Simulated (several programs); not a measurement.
# GeClI (Janus 1T monolayer) from semi-empirical methods to plane-wave DFT

A free-standing Janus 1T monolayer of GeClI, relaxed with r2SCAN in the unnamed code, was computed with several methods. The sheet's in-plane cell has a = 4.106 Å, b = 4.106 Å (γ = 120.0°), and its outermost atoms lie 3.16 Å apart along the normal. Ge has 3 Cl at 2.72 Å and 3 I at 2.99 Å; Cl has 3 Ge at 2.72 Å; I has 3 Ge at 2.99 Å. No spin polarisation and no zero-point or thermal motion; the cell was built from a prototype and may be hypothetical.

```
CELL_PARAMETERS angstrom
4.10605 0.00000 0.00000
-2.05302 3.55594 0.00000
0.00000 0.00000 29.53926
ATOMIC_POSITIONS crystal
Ge 0.00000 0.00000 0.31020
Cl 0.33333 0.66667 0.35539
I 0.66667 0.33333 0.24844
```
Periodic in the plane only; c spans the vacuum.

Gaps and times are for a single point on this cell. Times are rough, from shared hosts (Arm Neoverse V1; Arm Neoverse V2), and each method has its own mesh and cell size. PM6 (MOPAC), PM7 (MOPAC), GFN1-xTB (tblite), GFN2-xTB (tblite) treat a cluster of cells at its zone centre, which samples few k points: where these miss a band edge, the gap comes out too large for that reason alone. Gaps from k meshes are read at a limited set of points (mesh, symmetry points, PBE's band edges), so each method's own least gap may be somewhat smaller. xTB and the PM methods were fitted mostly to molecules, and can miss a solid's gap by electronvolts. Minimal bases can be far off for gaps. Times of the plane-wave rungs are withheld (a dash), since they come from other jobs, hosts and meshes; the meshes of hybrids and Hartree-Fock don't converge their gaps to the digits shown. GLLB-SC's gap includes the derivative discontinuity. d marks a direct gap, i an indirect one (no mark: not told apart).

```tsv
method	kind	gap (eV)	atoms computed	processor time
GFN1-xTB (tblite)	tight binding	2.61	cluster	–
GFN2-xTB (tblite)	tight binding	4.26	cluster	–
PM7 (MOPAC)	semi-empirical	7.90	cluster	–
PM6 (MOPAC)	semi-empirical	6.38	cluster	–
PBE/single zeta (GPAW)	small basis	2.45 i	3	–
light PBE (260 eV, its own mesh)	light plane-wave	2.56 i	3	6 s
LDA	semilocal	2.44 i	3	–
PBE	semilocal	2.56 i	3	–
GLLB-SC (GPAW)	model potential	4.12	3	–
r2SCAN	semilocal	2.88 i	3	–
PBE+SOC	semilocal	2.38 i	3	–
LC-ωPBE	hybrid	7.98 i	3	–
r2SCANh	hybrid	3.41 i	3	–
HSE06	hybrid	3.34 i	3	–
PBE0	hybrid	4.03 i	3	–
HSE06+SOC	hybrid	3.13 i	3	–
```

Against HSE06 (3.34 eV) the nearest gap at the points sampled is that of r2SCANh (+0.07 eV) and the farthest that of LC-ωPBE (+4.64 eV). HSE06 is only a yardstick of convenience, and nearness to it can be luck.

Only the rows marked +SOC include spin-orbit coupling.
